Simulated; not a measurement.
**LaMg2: Gd on a La site**

Computed with a plane-wave PAW code (scalar-relativistic, PAW set soft_2): PBE, collinear spin, 420 eV cutoff, k-mesh 3×3×3.

The relaxed host crystal (no gap at this level of theory):

```
La Mg
1.0
     0.00000    4.39487    4.39487
     4.39487    0.00000    4.39487
     4.39487    4.39487    0.00000
La Mg
2 4
Direct
  0.75000 0.75000 0.75000
  0.50000 0.50000 0.50000
  0.12500 0.12500 0.12500
  0.62500 0.12500 0.12500
  0.12500 0.62500 0.12500
  0.12500 0.12500 0.62500
```

Supercell of 24 atoms, rows of the matrix [[-1,1,-1],[-1,1,1],[1,1,-1]] times the cell vectors; Gd on a La site at (0.750, 0.750, 0.750) in fractions of the cell above. Atoms are relaxed at the host's cell. The cell loses 1 of its 8 La, so this is a heavily doped crystal.

Distances from the Gd atom (Å), by shell of the perfect crystal:

```csv
shell,perfect crystal,"relaxed, charge 0"
12 Mg,3.64,3.63
4 La,3.81,3.79
```

```csv
charge,moment of the cell (μB),moment on Gd (μB),4f electrons on Gd,gap of the cell on the mesh (eV)
0,8.09,7.19,7.2,0.00
```

Formation energy of the neutral defect: 0.11 eV, taking atoms from and to the elements' standard states (no corrections for gases), so it belongs to those chemical potentials alone.

Caveats: Gd without a U keeps its half-filled shell, but its 4f levels lie too near the Fermi level; open f or d shells may hold a state above the lowest; small supercell, so energies and levels can be off by tenths of an eV; the atoms kept the symmetry of the start, so a distorted state could lie lower.

Wall times, where recorded: PBE cell relaxation (6 atoms), 1.5 s; PBE single point (24 atoms), 2.6 s; PBE relaxation (24 atoms), 26 s. They ran on 8 threads of AMD EPYC 9R45 (Zen 5). Launch command: `dft run input.yaml --threads 8 --pin off --max-ram 14336MiB --backend cpu --events-out ev --progress --plain --runs-dir out`. Each time covers all that its run computed. The machines were shared, so the times are rough. The program was a development build.
